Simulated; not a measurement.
Unnamed-code input

```yaml
crystal:
  lattice:
    - [3.3687506112, 0.0, 0.0]
    - [-1.6843753056, 2.9174236083, 0.0]
    - [0.0, 0.0, 5.5783622319]
  atoms:
    - { symbol: Sb, position: [0.3333333333, 0.6666666667, 0.25] }
    - { symbol: Sb, position: [0.6666666667, 0.3333333333, 0.75] }
hamiltonian:
  xc: hse06
  pseudopotentials:
    kind: paw
    paw:
      Sb: "pseudopotentials/Sb.paw"
basis:
  ecutwfc: 420
  fft_grid_basis: typed
kpoints:
  mp_grid: { grid: [6, 6, 3], shift: [0, 0, 0] }
magnetization:
  spin_polarized: false
scf:
  occupations: { method: fermi_dirac, width: 0.1 }
```

Output

```
Engine: dft, aarch64-unknown-linux-gnu
Pseudopotentials: kind: paw
Pseudopotential: Sb, paw, valence charge 15, recommended cutoff 420 eV (normal) 
Functional definition: HSE06
  parameter a = 0.25
  parameter omega = 0.11/bohr
  exchange = pbe_x - a*pbe_x_sr(omega) + a*exact_x_sr(omega)
  correlation = pbe_c
Crystal: 2 atoms, lattice volume = 54.825 Å³
Basis set: ecut = 420 eV, 1099 PW (Γ)
Bands: 19, of which v1, the nominal top of the filled ones, is band 15 counted from 1 (14 counted from 0)
Symmetry: 24 space group operations
Space group: P63/mmc (ITA 194), of the structure as read, at distance tolerance 3.8e-5 Å
k-points: 14 of 108
Non-local potential: Sb, projectors of the file, l = 0: 2, l = 1: 2, l = 2: 2, l = 3: 2
PAW form: soft (Blöchl's): semilocal exchange-correlation on the pseudo side does not see the compensation charge
PAW frozen core: Sb, regenerated for the run's functional, and the local potential with it (the file was generated under x = pbe(κ = 0.804, μ = 0.2195149727645171), c = pbe(β = 0.06672455060314922))
PAW one-centre angular grid: Sb, 590 points (default); XC on 64 Gauss nodes
Initial density: superposition of atomic densities (neutral atoms: chi_scale 0, normalization atom), corrected by the library's trained network
Initial wavefunctions: pseudopotential atomic-orbital guess
Functional: x = pbe(κ = 0.804, μ = 0.2195149727645171), c = pbe(β = 0.06672455060314922), warm-up for x = pbe(κ = 0.804, μ = 0.2195149727645171) + 0.25 (exact − pbe) at short range (hse, ω = 0.20786987370883472 Å⁻¹), c = pbe(β = 0.06672455060314922); HSE06 as pw.x's `hse` composes it (authors' and Libxc's form: `xc: wpbeh`)
SCF iter   1: F=—  HF=-12968.486727 eV  |F-HF|=—  |Δ(HF+E_count)|=         —  Δρ=2.32e-3  dr2=3.92e-3  ethr=1.77e-3  ⟨swp⟩=8.0  Hψ=1047  notcnv=0
SCF iter   2: F=—  HF=-12968.486531 eV  |F-HF|=—  |Δ(HF+E_count)|=   1.96e-4  Δρ=9.54e-4  dr2=5.32e-4  ethr=1.31e-5  ⟨swp⟩=3.1  Hψ=650  notcnv=0
iter 3 solved again at ethr=2.74e-8 eV; its pass at ethr=1.77e-6 eV (dr2=8.21e-6 eV) is discarded
SCF iter   3: F=—  HF=-12968.486599 eV  |F-HF|=—  |Δ(HF+E_count)|=   6.81e-5  Δρ=1.57e-4  dr2=8.18e-6  ethr=2.74e-8  ⟨swp⟩=3.4  Hψ=1195  notcnv=0
SCF iter   4: F=—  HF=-12968.486607 eV  |F-HF|=—  |Δ(HF+E_count)|=   7.70e-6  Δρ=9.56e-6  dr2=3.45e-8  ethr=2.73e-8  ⟨swp⟩=3.0  Hψ=556  notcnv=0
SCF iter   5: F=—  HF=-12968.486607 eV  |F-HF|=—  |Δ(HF+E_count)|=   2.85e-8  Δρ=3.37e-6  dr2=4.07e-9  ethr=1.15e-10  ⟨swp⟩=4.0  Hψ=838  notcnv=0
SCF iter   6: F=-12968.486607 eV  HF=-12968.486607 eV  |F-HF|=5.09e-11  |Δ(HF+E_count)|=   2.15e-9  Δρ=7.42e-7  dr2=1.23e-10  ethr=1.36e-11  ⟨swp⟩=3.0  Hψ=690  notcnv=0
SCF 1 converged in 6 iterations: F = -12968.486607 eV  dr2 = 1.23e-10
Initial density: handed on by an earlier stage of this run
Initial wavefunctions: those handed on with the density
Functional: x = pbe(κ = 0.804, μ = 0.2195149727645171) + 0.25 (exact − pbe) at short range (hse, ω = 0.20786987370883472 Å⁻¹), c = pbe(β = 0.06672455060314922); HSE06 as pw.x's `hse` composes it (authors' and Libxc's form: `xc: wpbeh`)
Exchange kernel: α = 0.2500, screened, ω = 0.2079 Å⁻¹, Wigner–Seitz truncation, v(0) = 1042.7195 eV·Å³, q-mesh 6×6×3, nearest image of the exchange supercell L = 16.74 Å, pair-density grid 20×20×30, without the augmentation charges, whose exchange is taken in its separable form by FFT convolution over the k-point mesh (sized by the pseudopotential files, 20×20×40 at the most), smooth part of the exact exchange by density-matrix convolution
Frozen-core exchange: fock
iter 1 solved again at ethr=1.69e-5 eV; its pass at ethr=1.00e-1 eV (dr2=5.08e-3 eV) is discarded
SCF iter   1: F=—  HF=-12976.805782 eV  |F-HF|=—  |Δ(HF+E_count)|=         —  Δρ=4.55e-3  dr2=6.09e-3  ethr=1.69e-5  ⟨swp⟩=4.5  Hψ=1586  notcnv=0
SCF iter   2: F=—  HF=-12976.804159 eV  |F-HF|=—  |Δ(HF+E_count)|=   1.62e-3  Δρ=1.92e-3  dr2=1.41e-3  ethr=1.69e-5  ⟨swp⟩=2.0  Hψ=480  notcnv=0
SCF iter   3: F=—  HF=-12976.807356 eV  |F-HF|=—  |Δ(HF+E_count)|=   3.20e-3  Δρ=6.65e-4  dr2=1.37e-4  ethr=3.50e-6  ⟨swp⟩=3.6  Hψ=582  notcnv=0
SCF iter   4: F=-12976.807331 eV  HF=-12976.807332 eV  |F-HF|=3.57e-7  |Δ(HF+E_count)|=   2.37e-5  Δρ=4.41e-5  dr2=3.32e-6  ethr=3.95e-7  ⟨swp⟩=3.0  Hψ=608  notcnv=0
SCF 2 stopped early in 4 iterations: F = -12976.807331 eV  dr2 = 3.32e-6
hybrid outer 1: dexx = +3.547e-3 eV, tail = 6.91e-5 eV
Exchange kernel: α = 0.2500, screened, ω = 0.2079 Å⁻¹, Wigner–Seitz truncation, v(0) = 1042.7195 eV·Å³, q-mesh 6×6×3, nearest image of the exchange supercell L = 16.74 Å, pair-density grid 20×20×30, without the augmentation charges, whose exchange is taken in its separable form by FFT convolution over the k-point mesh (sized by the pseudopotential files, 20×20×40 at the most), smooth part of the exact exchange by density-matrix convolution
Frozen-core exchange: fock
SCF iter   1: F=—  HF=-12976.806968 eV  |F-HF|=—  |Δ(HF+E_count)|=         —  Δρ=3.83e-5  dr2=4.70e-7  ethr=1.15e-6  ⟨swp⟩=4.5  Hψ=626  notcnv=0
SCF iter   2: F=—  HF=-12976.806968 eV  |F-HF|=—  |Δ(HF+E_count)|=   6.03e-7  Δρ=2.90e-5  dr2=2.23e-7  ethr=1.48e-9  ⟨swp⟩=4.0  Hψ=891  notcnv=0
SCF iter   3: F=-12976.806968 eV  HF=-12976.806968 eV  |F-HF|=3.04e-8  |Δ(HF+E_count)|=   1.01e-7  Δρ=1.24e-5  dr2=6.20e-8  ethr=6.54e-10  ⟨swp⟩=2.0  Hψ=483  notcnv=0
SCF 3 converged in 3 iterations: F = -12976.806968 eV  dr2 = 6.20e-8
hybrid outer 2: dexx = +1.888e-7 eV, tail = 1.53e-7 eV, Δε = 3.26e-3 eV (about 3.84e-4 eV left of the loop's levels)
hybrid SCF converged: 2 outer / 7 inner (+6 warm-up), last move |dexx| = 1.89e-7 eV, tail = 1.53e-7 eV
Stability not checked: this state was not tested for a lower state beside it, because the functional holds exact exchange (a hybrid, or Hartree-Fock), whose exchange loop this test does not read (fock_operator; see scf.lower_state_search)
Free energy (F): -12976.806968 eV
Frozen-core exchange: fock
Harris-Foulkes:  -12976.806968 eV  (|F-HF|=3.04e-8)
Internal energy: -12976.788108 eV  (E = F + TS)
E sigma→0 (E₀):  -12976.797538 eV
Entropy (-TS):   -0.018861 eV (-9.430 meV/atom)
Fermi energy:    11.346951 eV
--- Per-component energies (eV) ---
  E_band       = -357.410984
  E_kinetic    = 410.947318
  E_local      = -2891.684237  (includes V_loc(G=0)·N_el)
  E_nonlocal   = 721.725077
  E_hartree    = 1320.538212
  E_xc         = -222.257733
  E_vxc        = -155.043017  (∫ρ·V_xc dr)
  E_exx        = -80.615712  (= α·E_x^exact, valence–valence)
  E_paw        = -9132.129760  (= ΣΔE_a)
  E_vpaw       = -923.208873  (= ΣTr[D̂ρ^β])
  E_aug_tail   = -0.000003  (compensation charges beyond the density's cutoff)
  E_ewald      = -3103.361892
  E_core_change = 0.050621  (= ΣΔE_core)
  E_smearing   = -0.018861  (= −TS)
  E_closure    = -0.000000  (closes the sum)
  Σ components = -12976.806968   (vs F -12976.806968, Δ=0.00e0)
--- Band table (eV; the first three rows and the last of 14) ---
  k-point 0: bands = ["-20.6179", "-20.6083", "-20.5868", "-20.5868", "-20.5825", "-20.5825", "-20.5818", "-20.5818", "-20.5372", "-20.5372", "-3.0060", "1.0206", "4.7838", "15.4886", "15.4886", "17.0609", "17.1550", "17.1550", "19.8792"]
  k-point 1: bands = ["-20.6154", "-20.6105", "-20.5939", "-20.5939", "-20.5884", "-20.5884", "-20.5625", "-20.5625", "-20.5436", "-20.5436", "-2.4191", "-0.7198", "7.7834", "12.9785", "15.8914", "15.8914", "16.7465", "16.7465", "20.3119"]
  k-point 2: bands = ["-20.6146", "-20.6027", "-20.5893", "-20.5874", "-20.5846", "-20.5764", "-20.5687", "-20.5643", "-20.5466", "-20.5357", "-2.4656", "1.4965", "5.3595", "11.7557", "14.0527", "14.6895", "16.4624", "16.9878", "18.7663"]
  k-point 13: bands = ["-20.6081", "-20.6081", "-20.6037", "-20.5617", "-20.5533", "-20.5533", "-20.5507", "-20.5447", "-20.5369", "-20.5369", "2.5821", "2.5821", "6.9725", "6.9802", "6.9802", "8.6061", "13.5024", "13.5024", "17.6246"]
```

Command:

```sh
dft run input.yaml --threads 4 --pin off --max-ram 8192MiB --backend cpu --events-out ev --progress --plain --runs-dir out
```

On 4 threads of Arm Neoverse V1 (shared host) this took about 6.2 s of wall time and 19 s of CPU time, with 0.99 GiB at the peak.
